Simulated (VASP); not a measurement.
# From an unnamed-code input to VASP: CdO (distorted zincblende)

Unnamed-code input

```yaml
crystal:
  lattice:
    - [0.0597, 2.629, 2.6301]
    - [2.618, 0.0706, 2.6192]
    - [2.5755, 2.5755, 0.1131]
  atoms:
    - { symbol: Cd, position: [0.9935, 0.0103, 0.991] }
    - { symbol: O, position: [0.2454, 0.2571, 0.2421] }
kpoints:
  mp_grid: { grid: [8, 8, 8] }
hamiltonian:
  xc: pbe
scf:
  occupations: { method: fermi_dirac, width: 0.02 }
  n_extra_bands: 4
output:
  forces: true
  stress: true
  eigenvalues: true
```

Which VASP files do the same job?



INCAR

```
NBANDS = 16
IBRION = -1
LASPH = .TRUE.
NSW = 0
LREAL = .FALSE.
ISIF = 2
EDIFF = 1E-7
ISMEAR = -1
ENCUT = 520
NELM = 120
PREC = Accurate
LCHARG = .FALSE.
LWAVE = .FALSE.
GGA = PE
SIGMA = 0.02
```

KPOINTS

```
KPOINTS created by Atomic Simulation Environment
0
Gamma
8 8 8
0 0 0
```

POSCAR

```
Cd O
 1.0000000000000000
     0.0597000000000000    2.6290000000000000    2.6301000000000001
     2.6179999999999999    0.0706000000000000    2.6192000000000002
     2.5754999999999999    2.5754999999999999    0.1131000000000000
 Cd  O
   1   1
Cartesian
  2.6385978500000000  5.1649591800000003  2.7520642099999999
  1.3112667300000000  1.2868364100000000  1.3462043700000002
```

VASP ran with the recommended PBE PAW datasets (18 valence electrons in the cell). Other inputs would serve too.

```tsv
	unnamed code	VASP
gap between bands v and c on the k mesh	0.07 eV	0.07 eV
least direct gap on the k mesh	0.07 eV	0.07 eV
pressure	0.5 GPa	1.6 GPa
largest force	0.41 eV/Å	0.46 eV/Å
```

Datasets and cutoffs are each program's own. VASP's cell holds 18 valence electrons and the unnamed code's 26. The unnamed code's stress includes a Pulay correction; VASP's doesn't.

Time and hardware: the PBE single point behind this (2 atoms in its input) took 1.9 min of wall time on one MPI rank of Intel Xeon Platinum 8488C. The command was `mpirun -np 1 vasp_std`. The host was shared, so the time is rough.
